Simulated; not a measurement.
## Structure types of AgF compared at 500 GPa

Structure types of AgF are relaxed in primitive cells with their symmetry kept at 500 GPa, on PAW files; LAPW relaxes the small cells further and takes the PAW cell for the others (marked *). The enthalpy is E + pV at zero temperature, without zero-point motion. Only the types listed were tried, and differences under about 5 meV/atom are mesh noise. Not among the end structures: rocksalt, which may lie lower.

All numbers are LDA results (scalar-relativistic) from the program, with Fermi–Dirac smearing of 0.1 eV, no spin polarisation. Methods: LAPW: all electrons, basis error target 0.5 meV/atom; PAW: frozen-core files, cutoff 420 eV.

k meshes: CsCl 16×16×16, zincblende 17×17×17, wurtzite 13×13×7, WC 18×18×16.

The PAW files were made under PBE.

```json
{"start type": "CsCl", "ends as": "CsCl, Pm-3m", "a, b, c (Å)": "2.297, 2.297, 2.297", "V (Å³/atom)": "6.06", "H − H(lowest), LAPW (meV/atom)": "0.0"}
{"start type": "zincblende", "ends as": "zincblende, F-43m", "a, b, c (Å)": "3.875, 3.875, 3.875", "V (Å³/atom)": "7.27", "H − H(lowest), LAPW (meV/atom)": "?"}
{"start type": "wurtzite*", "ends as": "flat h-MgO, P6_3/mmc", "a, b, c (Å)": "2.988, 2.988, 3.638", "V (Å³/atom)": "7.03", "H − H(lowest), LAPW (meV/atom)": "?"}
{"start type": "WC", "ends as": "distorted WC, P-6m2", "a, b, c (Å)": "2.199, 2.199, 2.966", "V (Å³/atom)": "6.21", "H − H(lowest), LAPW (meV/atom)": "563.7"}
```

Task: Fill in "H − H(lowest), LAPW (meV/atom)" for the row "wurtzite*".

Result: 4770.1.

Task: What belongs in the row "zincblende", column "H − H(lowest), LAPW (meV/atom)"?

Result: 5933.9.

Timing: 8 timed runs behind this (inputs of 2 to 4 atoms) took 2.7 to 24 s of wall time each (median 15 s), on 2 threads of AMD EPYC 9R45 (Zen 5). Launch command: `dft run input.yaml --threads 2 --pin off --max-ram 5120MiB --backend cpu --events-out ev --progress --plain --runs-dir out`. The hosts were shared with other jobs. The program was a development build.
